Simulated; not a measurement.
# Guessed and relaxed cells of Be3CdS4

Recipe of this trial structure of Be3CdS4: species swapped into a database cell of MnZn3S4 (P3m1, No. 156), with Cd on the Mn sites and Be on the Zn sites. Its size is a rough estimate.

start:

Space group P3m1 (No. 156). a = 3.783 Å, b = 3.783 Å, c = 12.412 Å, α = 90.00°, β = 90.00°, γ = 120.00°
```csv
atom,site,symmetry,x,y,z
Be,1a,3m.,0.0000,0.0000,0.7495
Be,1b,3m.,0.3333,0.6667,0.9970
Be,1b,3m.,0.3333,0.6667,0.5025
Cd,1a,3m.,0.0000,0.0000,0.2480
S,1a,3m.,0.0000,0.0000,0.0588
S,1a,3m.,0.0000,0.0000,0.5636
S,1b,3m.,0.3333,0.6667,0.3174
S,1b,3m.,0.3333,0.6667,0.8112
```

Level of theory: DFT PBE, scalar-relativistic, plane waves, PAW. Cutoff 420 eV, Gaussian smearing, Γ-centred meshes. Cell and atoms relax first on a coarse mesh, the cell is then made exact in the group found at 0.06 to 0.08 Å, and last on a converged mesh; the steps can't lower the symmetry of their start. No spin polarisation.

end:

Space group P3m1 (No. 156). a = 3.587 Å, b = 3.587 Å, c = 12.183 Å, α = 90.00°, β = 90.00°, γ = 120.00°
```
atom  site  symmetry       x       y       z
  Be    1a       3m. 0.0000  0.0000  0.7480
  Be    1b       3m. 0.3333  0.6667  0.9776
  Be    1b       3m. 0.3333  0.6667  0.5200
  Cd    1a       3m. 0.0000  0.0000  0.2394
   S    1a       3m. 0.0000  0.0000  0.0334
   S    1a       3m. 0.0000  0.0000  0.5755
   S    1b       3m. 0.3333  0.6667  0.3492
   S    1b       3m. 0.3333  0.6667  0.8049
```

The symmetry stays P3m1 (No. 156). The volume per atom shrinks by 11.8 %, from 19.2 to 17.0 Å³. The shortest distance goes from 2.30 Å (Be–S) to 2.08 Å (Be–S).

| Property | Result |
| --- | --- |
| Volume per atom | 16.97 Å³ |
| Density | 3.28 g/cm³ |
| Energy over the elements | −0.847 eV/atom |
| Gap on the 12×12×4 mesh of the 8-atom cell | 1.92 eV |

Energies over the elements count from the elements' standard structures at the same level, with no fitted energy shifts.

The last run used Gaussian smearing of 0.02 eV. Kohn–Sham gaps at this level usually fall short of measured ones. The reference form of S is held partly by dispersion forces, which this level lacks. A structure relaxed within its symmetry needn't be a true minimum. Another cell of the same search, in Pmn2_1, lies 67 meV/atom lower, so this cell isn't the stable form at this level.

Run times: 3 of the runs behind this (PBE cell relaxation; inputs of 8 to 16 atoms) took 17 s to 4 min of wall time each, on one thread of AMD EPYC 7R43 (Zen 3). Launch command: `dft run input.yaml --threads 1 --pin off --max-ram 2560MiB --backend cpu --events-out ev --progress --plain --runs-dir out`. The hosts were shared, so the times are rough. The program was a development build.
